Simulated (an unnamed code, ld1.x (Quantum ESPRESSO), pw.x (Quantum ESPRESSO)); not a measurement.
# What a changed setting does to a pw.x run (sc P)

Potential: norm-conserving RRKJ (Kleinman–Bylander form), ld1.x (Quantum ESPRESSO) 7.5, PBEsol; core [Ne], reference 3s2 3p1; waves: 3p (bound): rc 1.45 bohr; 3d channel at 0.1 Ry: rc 1.60 bohr; 3s (bound): rc 1.30 bohr; local part: the s channel; core correction: Bessel-smoothed model core inside 0.85 bohr; rho0 0.005.

The reference run (k-mesh 13³, cutoffs 110/440 Ry, Fermi–Dirac 0.01 Ry, mixing_beta 0.4, conv_thr 1e-9, no spin) gives -0.56 GPa at 14.206 Å³/atom, where all-electron LAPW gives 0.21 GPa. This run, with its own iteration cap, changes tot_charge to -2, a wrong or extreme entry chosen on purpose.

```
&control
  calculation='scf', prefix='x', pseudo_dir='./', outdir='./tmp', tstress=.true., disk_io='none'
/
&system
  ibrav=0, nat=1, ntyp=1, ecutwfc=110, ecutrho=440, nbnd=9,
  occupations='smearing', smearing='fd', degauss=0.01, tot_charge=-2
/
&electrons
  conv_thr=1e-09, mixing_beta=0.4, electron_maxstep=70
/
ATOMIC_SPECIES
P 1.0 P.UPF
CELL_PARAMETERS angstrom
  2.42190593 0.00000000 0.00000000
  0.00000000 2.42190593 0.00000000
  0.00000000 0.00000000 2.42190593
ATOMIC_POSITIONS crystal
P 0.0000 0.0000 0.0000
K_POINTS automatic
13 13 13 0 0 0
```

```bash
pw.x < P.scf.in > P.scf.out
```

Q: How does the run end?

A: It converges in 8 iterations; the free energy moves by +26.79 eV/atom and the pressure by +379.23 GPa. The cell is charged against a uniform background, so energy and pressure depend on the zero of the potential and are not those of the crystal.

```
Message from routine setup:
     using ibrav=0 with symmetry is DISCOURAGED, use correct ibrav instead
     lattice parameter (alat)  =       4.5767  a.u.
     unit-cell volume          =      95.8668 (a.u.)^3
     number of electrons       =         7.00
     number of Kohn-Sham states=            9
     kinetic-energy cutoff     =     110.0000  Ry
     charge density cutoff     =     440.0000  Ry
     scf convergence threshold =      1.0E-09
     Exchange-correlation= PBESOL
     number of k points=    84  Fermi-Dirac smearing, width (Ry)=  0.0100
     iteration #  1     ecut=   110.00 Ry     beta= 0.40
     total energy              =     -25.00259471 Ry
     estimated scf accuracy    <       0.80779676 Ry
     iteration #  2     ecut=   110.00 Ry     beta= 0.40
     total energy              =     -24.94991153 Ry
     estimated scf accuracy    <       0.14425852 Ry
     iteration #  3     ecut=   110.00 Ry     beta= 0.40
     total energy              =     -24.97580536 Ry
     estimated scf accuracy    <       0.00086424 Ry
     iteration #  4     ecut=   110.00 Ry     beta= 0.40
     total energy              =     -24.97591233 Ry
     estimated scf accuracy    <       0.00090142 Ry
     iteration #  5     ecut=   110.00 Ry     beta= 0.40
     total energy              =     -24.97606846 Ry
     estimated scf accuracy    <       0.00000299 Ry
     iteration #  6     ecut=   110.00 Ry     beta= 0.40
     total energy              =     -24.97607099 Ry
     estimated scf accuracy    <       0.00000020 Ry
     iteration #  7     ecut=   110.00 Ry     beta= 0.40
     total energy              =     -24.97607101 Ry
     estimated scf accuracy    <       0.00000001 Ry
     iteration #  8     ecut=   110.00 Ry     beta= 0.40
     the Fermi energy is    15.0085 ev
!    total energy              =     -24.97607101 Ry
     estimated scf accuracy    <          5.6E-10 Ry
     smearing contrib. (-TS)   =      -0.00238600 Ry
     The total energy is F=E-TS. E is the sum of the following terms:
     one-electron contribution =       9.29820860 Ry
     hartree contribution      =       0.54258621 Ry
     xc contribution           =     -19.31601280 Ry
     ewald contribution        =     -15.49846701 Ry
     convergence has been achieved in   8 iterations
          total   stress  (Ry/bohr**3)                   (kbar)     P=     3786.63
     Message from routine punch:
     Nothing written, as per user request (disk_io='none')
```

The run took about 9.9 s on one core of a shared host (Neoverse-V1, 64 threads, 495 GiB, load 16).
